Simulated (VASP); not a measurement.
# Zn2SnN2 (Pmmm) in VASP: further runs

Runs on Zn2SnN2. Level: PBE. Tasks: relaxation of cell and atoms.

Program: VASP 6.6.1. These are calculated values, not measurements. Logs are shortened: lines on timing, memory, paths and dates and some standing lists are left out, and cuts for length are marked.

## 1. Starting point

The structure is orthorhombic, space group Pmmm (No. 47). The conventional cell has a = 3.153 Å, b = 5.246 Å, c = 5.815 Å, α = 90.00°, β = 90.00°, γ = 90.00°. Zn (site symmetry m2m) is surrounded by 2 N at 2.06 Å. Around Sn (site symmetry mmm) lie 4 N at 2.12 Å. N (site symmetry mm2) has 2 Zn at 2.06 Å and 2 Sn at 2.12 Å as nearest neighbours.

The cell was built by a generator and needn't be a form met in nature.

## 2. Relaxation of cell and atoms, PBE

INCAR reads:

```
PREC = Accurate
ENCUT = 520
EDIFF = 1E-6
ISMEAR = 0
SIGMA = 0.1
LREAL = F
LASPH = T
NELM = 120
ALGO = Normal
ISIF = 3
LWAVE = F
LCHARG = F
GGA = PE
IBRION = 2
NSW = 90
EDIFFG = -0.01
KPAR = 4
```

KPOINTS reads:

```
regular mesh
0
Gamma
  10 6 6
```

POSCAR reads:

```
Zn2SnN2
1.0
    3.1530000000      0.0000000000      0.0000000000
    0.0000000000      5.2460000000      0.0000000000
    0.0000000000      0.0000000000      5.8150000000
Zn Sn N
2 1 2
Direct
    0.0000000000      0.2287457100      0.5000000000
    0.0000000000      0.7712542900      0.5000000000
    0.5000000000      0.5000000000      0.0000000000
    0.0000000000      0.5000000000      0.2443680100
    0.0000000000      0.5000000000      0.7556319900
```

Potentials or basis: VASP PAW PBE potentials, release 64 (Zn, Sn_d, N).

Run with:

```
cat potpaw_PBE.64/Zn/POTCAR potpaw_PBE.64/Sn_d/POTCAR potpaw_PBE.64/N/POTCAR > POTCAR
mpirun -np 4 vasp_std > vasp.out
```

OUTCAR:

```text
PREC = Accurate
   ENCUT = 520
   EDIFF = 1E-6
   ISMEAR = 0
   LREAL = F
   LASPH = T
   NELM = 120
   ISIF = 3
   GGA = PE
   IBRION = 2
   NSW = 90
   EDIFFG = -0.01

 ion  position               nearest neighbor table
   1  0.000  0.229  0.500-   4 2.06   5 2.06   2 2.40   2 2.85
   2  0.000  0.771  0.500-   4 2.06   5 2.06   1 2.40   1 2.85
   3  0.500  0.500  0.000-   4 2.12   5 2.12   4 2.12   5 2.12
   4  0.000  0.500  0.244-   1 2.06   2 2.06   3 2.12   3 2.12
   5  0.000  0.500  0.756-   1 2.06   2 2.06   3 2.12   3 2.12

  LATTYP: Found a simple orthorhombic cell.
 ALAT       =     3.1530000000
 B/A-ratio  =     1.6638122423
 C/A-ratio  =     1.8442752934

  Lattice vectors:

 A1 = (   3.1530000000,   0.0000000000,   0.0000000000)
 A2 = (   0.0000000000,   5.2460000000,   0.0000000000)
 A3 = (   0.0000000000,   0.0000000000,   5.8150000000)

Analysis of symmetry for initial positions (statically):
=====================================================================
 Subroutine PRICEL returns:
 Original cell was already a primitive cell.

 Routine SETGRP: Setting up the symmetry group for a
 simple orthorhombic supercell.

 Subroutine GETGRP returns: Found  8 space group operations
 (whereof  8 operations were pure point group operations)
 out of a pool of  8 trial point group operations.

The static configuration has the point symmetry D_2h.

Analysis of symmetry for dynamics (positions and initial velocities):
=====================================================================
 Subroutine PRICEL returns:
 Original cell was already a primitive cell.

 Routine SETGRP: Setting up the symmetry group for a
 simple orthorhombic supercell.

 Subroutine GETGRP returns: Found  8 space group operations
 (whereof  8 operations were pure point group operations)
 out of a pool of  8 trial point group operations.

The dynamic configuration has the point symmetry D_2h.

 Subroutine INISYM returns: Found  8 space group operations
 (whereof  8 operations are pure point group operations),
 and found     1 'primitive' translations

----------------------------------------------------------------------------------------

                                     Primitive cell

  volume of cell :      96.1838

  direct lattice vectors                    reciprocal lattice vectors
     3.153000000  0.000000000  0.000000000     0.317158262  0.000000000  0.000000000
     0.000000000  5.246000000  0.000000000     0.000000000  0.190621426  0.000000000
     0.000000000  0.000000000  5.815000000     0.000000000  0.000000000  0.171969046

  length of vectors
     3.153000000  5.246000000  5.815000000     0.317158262  0.190621426  0.171969046

  position of ions in fractional coordinates (direct lattice)
     0.000000000  0.228745710  0.500000000
     0.000000000  0.771254290  0.500000000
     0.500000000  0.500000000  0.000000000
     0.000000000  0.500000000  0.244368010
     0.000000000  0.500000000  0.755631990

  ion indices of the primitive-cell ions
   primitive index   ion index
                 1           1
                 2           2
                 3           3
                 4           4
                 5           5

----------------------------------------------------------------------------------------

 KPOINTS: regular mesh

Automatic generation of k-mesh.
 Grid dimensions read from file:
 generate k-points for:   10    6    6

 Generating k-lattice:

  Cartesian coordinates                     Fractional coordinates (reciprocal lattice)
     0.031715826  0.000000000  0.000000000     0.100000000  0.000000000  0.000000000
     0.000000000  0.031770238  0.000000000     0.000000000  0.166666667  0.000000000
     0.000000000  0.000000000  0.028661508     0.000000000  0.000000000  0.166666667

  Length of vectors
     0.031715826  0.031770238  0.028661508

  Shift w.r.t. Gamma in fractional coordinates (k-lattice)
     0.000000000  0.000000000  0.000000000

 Subroutine IBZKPT returns following result:
 ===========================================

 Found     96 irreducible k-points:

 Following reciprocal coordinates:
            Coordinates               Weight
  0.000000  0.000000  0.000000      1.000000
  0.100000  0.000000  0.000000      2.000000
  0.200000  0.000000  0.000000      2.000000
  0.300000  0.000000  0.000000      2.000000
  0.400000  0.000000  0.000000      2.000000
  0.500000  0.000000  0.000000      1.000000
[... 16 lines left out ...]
  0.400000  0.500000  0.000000      2.000000
  0.500000  0.500000  0.000000      1.000000
 [... further k-points ...]
   k-points           NKPTS =     96   k-points in BZ     NKDIM =     96   number of bands    NBANDS=     28
   number of dos      NEDOS =    301   number of ions     NIONS =      5
   total plane-waves  NPLWV =  46080
   dimension x,y,z NGX =    24 NGY =   40 NGZ =   48
   dimension x,y,z NGXF=    48 NGYF=   80 NGZF=   96
   ions per type =               2   1   2
   NGX,Y,Z   is equivalent  to a cutoff of  12.65, 12.68, 13.72 a.u.
   NGXF,Y,Z  is equivalent  to a cutoff of  25.31, 25.35, 27.45 a.u.
 SYSTEM =  unknown system
   PREC   = accura    normal or accurate (medium, high low for compatibility)
   ISTART =      0    job   : 0-new  1-cont  2-samecut
   ICHARG =      2    charge: 1-file 2-atom 10-const
   ISPIN  =      1    spin polarized calculation?
   LNONCOLLINEAR =      F non collinear calculations
   LSORBIT =      F    spin-orbit coupling
   LASPH  =      T    aspherical Exc in radial PAW
   ENCUT  =  520.0 eV  38.22 Ry    6.18 a.u.   5.86  9.75 10.81*2*pi/ulx,y,z
   NELM   =    120;   NELMIN=  2; NELMDL= -5     # of ELM steps
   EDIFF  = 0.1E-05   stopping-criterion for ELM
   LREAL  =      F    real-space projection
   EDIFFG = -.1E-01   stopping-criterion for IOM
   NSW    =     90    number of steps for IOM
   IBRION =      2    ionic relax: 0-MD 1-quasi-New 2-CG
   NFREE  =      1    steps in history (QN), initial steepest desc. (CG)
   ISIF   =      3    stress and relaxation
   ISYM   =      2    0-nonsym 1-usesym 2-fastsym
   POTIM  = 0.5000    time-step for ionic-motion
   TEBEG  =    0.0;   TEEND  =   0.0 temperature during run
   PSTRESS=    0.0 pullay stress
   NELECT =      48.0000    total number of electrons
   NUPDOWN=      -1.0000    fix difference up-down
   EMIN   =  10.00;   EMAX   =-10.00  energy-range for DOS
   EFERMI =   0.00;   METHOD = LEGACY
   ISMEAR =     0;   SIGMA  =   0.10  broadening in eV -4-tet -1-fermi 0-gaus
   EFERMI_NEDOS =   21; number of points for ismear=-14 and -15
   IALGO  =     38    algorithm
   IMIX   =      4    mixing-type and parameters
     AMIX     =   0.40;   BMIX     =  1.00
     AMIX_MAG =   1.60;   BMIX_MAG =  1.00
  volume/ion in A,a.u.               =      19.24       129.82
  Fermi-wavevector in a.u.,A,eV,Ry     =   1.298538  2.453881 22.942148  1.686200
  Thomas-Fermi vector in A             =   2.429860
   LORBIT       =      0    0 simple, 1 ext, 2 COOP (PROOUT), +10 PAW based schemes
   GGA     = PE    functional components
   LHFCALC =     F    Hartree Fock is set to
   AEXX    =    0.0000 exact exchange contribution
   IVDW    =     0    specifies the selected vdW correction
   LEPSILON=     F    determine dielectric tensor
   LRPA    =     F    only Hartree local field effects (RPA)
 conjugate gradient relaxation of ions
 non-spin polarized calculation
 Gauss-broadening in eV      SIGMA  =   0.10
  energy-cutoff  :      520.00
  volume of cell :       96.18
 maximum number of plane-waves:      2614
 NGX is ok and might be reduce to    24
   NGX = 11   NGY = 19   NGZ = 21

--------------------------------------- Ionic step        1  -------------------------------------------

 number of electron      47.9999986 magnetization

 Free energy of the ion-electron system (eV)
  ---------------------------------------------------
  ext. energy  EPLUGINS =         0.00000000
  ---------------------------------------------------
  free energy    TOTEN  =       -20.43818712 eV

  energy without entropy =      -20.43540709  energy(sigma->0) =      -20.43679710

------------------------ aborting loop because EDIFF is reached ----------------------------------------

  FORCE on cell =-STRESS in cart. coord.  units (eV):
  Direction    XX          YY          ZZ          XY          YZ          ZX
  --------------------------------------------------------------------------------------
  -------------------------------------------------------------------------------------
  Total        0.2164110     -0.1488779     -0.0581450      0.0000000      0.0000000      0.0000000
  in kB        3.6048560     -2.4799264     -0.9685477      0.0000000      0.0000000      0.0000000
  external PRESSURE =       0.0521273 kB  Pullay stress =       0.0000000 kB

 VOLUME and BASIS-vectors are now :
 -----------------------------------------------------------------------------
  energy-cutoff  :      520.00
  volume of cell :       96.18
      direct lattice vectors                 reciprocal lattice vectors
     3.153000000  0.000000000  0.000000000     0.317158262  0.000000000  0.000000000
     0.000000000  5.246000000  0.000000000     0.000000000  0.190621426  0.000000000
     0.000000000  0.000000000  5.815000000     0.000000000  0.000000000  0.171969046
[... 157 lines left out ...]
 POSITION                                       TOTAL-FORCE (eV/Angst)
 -----------------------------------------------------------------------------------
      0.00000      1.19499      2.90394        -0.000000     -0.000385     -0.000000
      3.15840      4.04191      2.90394         0.000000      0.000385     -0.000000
      1.57920      2.61845      0.00000         0.000000      0.000000     -0.000000
      0.00000      2.61845      1.41943         0.000000      0.000000      0.009443
      0.00000      2.61845      4.38845         0.000000     -0.000000     -0.009443
 -----------------------------------------------------------------------------------
    total drift:                                0.000000     -0.000000     -0.000000

  FREE ENERGIE OF THE ION-ELECTRON SYSTEM (eV)
  ---------------------------------------------------
  free  energy   TOTEN  =       -20.4386847649 eV

  energy  without entropy=      -20.4359035897  energy(sigma->0) =      -20.43729418

--------------------------------------- Ionic step        6  -------------------------------------------

 number of electron      47.9999988 magnetization

 Free energy of the ion-electron system (eV)
  ---------------------------------------------------
  ext. energy  EPLUGINS =         0.00000000
  ---------------------------------------------------
  free energy    TOTEN  =       -20.43869216 eV

  energy without entropy =      -20.43591268  energy(sigma->0) =      -20.43730242

 E-fermi :   3.0208     XC(G=0):  -9.1895

 val. band max:        3.0076374837   @ k =   0.0000   0.0000   0.5000
 cond. band min:       3.0237817859   @ k =   0.4000   0.5000   0.3333
 fundamental gap:      0.0161443021
 Fermi energy:         3.0208494496

 k-point     1 :       0.0000    0.0000    0.0000
  band No.  band energies     occupation
      1     -19.2939      2.00000
      2     -18.9618      2.00000
      3     -18.9029      2.00000
      4     -18.7501      2.00000
      5     -18.7165      2.00000
      6     -12.6516      2.00000
[... 20 lines left out ...]
     27       5.5306      0.00000
[... 691 lines left out ...]
      6     -11.6957      2.00000
[... 20 lines left out ...]
     27       5.5039      0.00000
     28       7.6021      0.00000

 [... further k-points ...]

------------------------ aborting loop because EDIFF is reached ----------------------------------------

  FORCE on cell =-STRESS in cart. coord.  units (eV):
  Direction    XX          YY          ZZ          XY          YZ          ZX
  --------------------------------------------------------------------------------------
  -------------------------------------------------------------------------------------
  Total       -0.0051568     -0.0080385     -0.0027450     -0.0000000      0.0000000      0.0000000
  in kB       -0.0859680     -0.1340077     -0.0457602     -0.0000000      0.0000000      0.0000000
  external PRESSURE =      -0.0885787 kB  Pullay stress =       0.0000000 kB

 VOLUME and BASIS-vectors are now :
 -----------------------------------------------------------------------------
  energy-cutoff  :      520.00
  volume of cell :       96.11
      direct lattice vectors                 reciprocal lattice vectors
     3.158687652  0.000000000  0.000000000     0.316587175 -0.000000000  0.000000000
     0.000000000  5.237572281  0.000000000    -0.000000000  0.190928153  0.000000000
     0.000000000  0.000000000  5.809263952     0.000000000  0.000000000  0.172138847

 POSITION                                       TOTAL-FORCE (eV/Angst)
 -----------------------------------------------------------------------------------
      3.15869      1.19537      2.90463        -0.000000     -0.004498     -0.000000
      0.00000      4.04220      2.90463         0.000000      0.004498     -0.000000
      1.57934      2.61879      0.00000        -0.000000      0.000000     -0.000000
      0.00000      2.61879      1.41992        -0.000000     -0.000000      0.002493
      0.00000      2.61879      4.38935        -0.000000      0.000000     -0.002493
 -----------------------------------------------------------------------------------
    total drift:                                0.000000     -0.000000     -0.000000

  FREE ENERGIE OF THE ION-ELECTRON SYSTEM (eV)
  ---------------------------------------------------
  free  energy   TOTEN  =       -20.4386921573 eV

  energy  without entropy=      -20.4359126824  energy(sigma->0) =      -20.43730242

 reached required accuracy - stopping structural energy minimisation
```

Wall time 74 s (4 MPI ranks of Intel Xeon 6975P-C (Granite Rapids), shared host); peak memory 0.39 GiB.

What came out:

* Free energy: -20.4387 eV
* Relaxed volume: 19.22 Å³/atom
* Relaxed cell: a = 3.159 Å, b = 5.238 Å, c = 5.809 Å, α = 90.00°, β = 90.00°, γ = 90.00°
* Space group after relaxing (to 0.05 Å): Pmmm (No. 47)
* Energy gained by relaxing: 0.1 meV/atom
* Ionic steps: 6
* Pressure after relaxing: 0.0 GPa
* Largest force after relaxing: 0.004 eV/Å
* Band gap on the k mesh: none (metal or under the smearing width)

Forces on the atoms (eV/Å):
```
Zn   0.000 -0.004  0.000
Zn   0.000  0.004  0.000
Sn   0.000  0.000  0.000
N    0.000  0.000  0.002
N    0.000  0.000 -0.002
```

The path:
```
step  energy change (eV)  largest force (eV/Å)  pressure (GPa)  volume (Å³)
   1              0.0000                0.0499            0.01        96.18
   2             -0.0005                0.0107           -0.06        96.19
   3             -0.0005                0.0120           -0.05        96.19
   4             -0.0005                0.0111           -0.08        96.19
   5             -0.0005                0.0094            0.08        96.06
   6             -0.0005                0.0045           -0.01        96.11
```

Final structure:
```xyz
5
Lattice="3.1587 0.0000 0.0000 0.0000 5.2376 0.0000 0.0000 0.0000 5.8093" Properties=species:S:1:pos:R:3 pbc="T T T"
Zn    3.1587    1.1954    2.9046
Zn    0.0000    4.0422    2.9046
Sn    1.5793    2.6188    0.0000
N     0.0000    2.6188    1.4199
N     0.0000    2.6188    4.3893
```

## 3. Relaxation of cell and atoms, PBE

INCAR reads:

```
PREC = Accurate
ENCUT = 520
EDIFF = 1E-7
ISMEAR = 0
SIGMA = 0.1
LREAL = F
LASPH = T
NELM = 120
ALGO = Normal
ISIF = 3
LWAVE = F
LCHARG = F
GGA = PE
IBRION = 2
NSW = 60
EDIFFG = -0.005
POTIM = 0.3
KPAR = 4
```

KPOINTS is that of step 2.

POSCAR reads:

```
Zn2SnN2                                 
1.0
    3.1586876516      0.0000000000      0.0000000000
    0.0000000000      5.2375722806      0.0000000000
    0.0000000000      0.0000000000      5.8092639519
  Zn              Sn              N             
     2     1     2
Direct
     1.0000000000000000    0.2282297783083085    0.5000000000000000
     0.0000000000000000    0.7717702216916914    0.5000000000000000
     0.5000000000000000    0.5000000000000000    0.0000000000000000
     0.0000000000000000    0.5000000000000000    0.2444231739624385
     0.0000000000000000    0.5000000000000000    0.7555768260375614
```

Potentials or basis: VASP PAW PBE potentials, release 64 (Zn, Sn_d, N).

Run with:

```
cat potpaw_PBE.64/Zn/POTCAR potpaw_PBE.64/Sn_d/POTCAR potpaw_PBE.64/N/POTCAR > POTCAR
mpirun -np 4 vasp_std > vasp.out
```

It took 33 s on 4 MPI ranks of Intel Xeon 6975P-C (Granite Rapids), shared host; peak memory 0.38 GiB.

The run converged. Its results:

```
Free energy                  : -20.4387 eV
Pressure after relaxing      : 0.0 GPa
Largest force after relaxing : 0.004 eV/Å
Band gap on the k mesh       : none (metal or under the smearing width)
```

Forces on the atoms (eV/Å):
```
Zn   0.000 -0.004  0.000
Zn   0.000  0.004  0.000
Sn   0.000  0.000  0.000
N    0.000  0.000  0.002
N    0.000  0.000 -0.002
```

Final structure:
```yaml
crystal:
  lattice:
    - [3.15869, 0.00000, 0.00000]
    - [0.00000, 5.23757, 0.00000]
    - [0.00000, 0.00000, 5.80926]
  atoms:
    - { symbol: Zn, position: [0.00000, 0.22823, 0.50000] }
    - { symbol: Zn, position: [0.00000, 0.77177, 0.50000] }
    - { symbol: Sn, position: [0.50000, 0.50000, 0.00000] }
    - { symbol: N, position: [0.00000, 0.50000, 0.24442] }
    - { symbol: N, position: [0.00000, 0.50000, 0.75558] }
```

Levels at points of the mesh, in eV from the Fermi level:
| k point | band 21 | band 22 | band 23 | band 24 | band 25 | band 26 | band 27 | band 28 |
| --- | --- | --- | --- | --- | --- | --- | --- | --- |
| (0.00, 0.00, 0.00) | -2.67 | -2.33 | -1.53 | -0.77 | 0.74 | 1.47 | 2.51 | 4.31 |
| (0.50, 0.00, 0.00) | -2.91 | -1.89 | -0.89 | -0.59 | -0.34 | 1.07 | 2.38 | 4.88 |
| (0.00, 0.50, 0.00) | -2.62 | -1.69 | -1.30 | -0.77 | -0.44 | 1.21 | 4.47 | 4.56 |
| (0.50, 0.50, 0.00) | -3.75 | -2.27 | -0.60 | -0.45 | 0.65 | 0.81 | 2.48 | 4.58 |
| (0.00, 0.00, 0.50) | -3.59 | -2.72 | -2.43 | -1.11 | -0.01 | 2.97 | 3.94 | 3.95 |
| (0.50, 0.00, 0.50) | -3.08 | -2.66 | -2.25 | -0.53 | 0.92 | 1.58 | 2.31 | 3.45 |
| (0.00, 0.50, 0.50) | -4.35 | -2.43 | -1.07 | -0.50 | 1.52 | 1.89 | 2.45 | 4.42 |
| (0.50, 0.50, 0.50) | -3.28 | -3.00 | -2.70 | 0.40 | 0.63 | 0.80 | 2.63 | 3.37 |

Caveat: the relaxation stopped at its first step, so nothing moved.
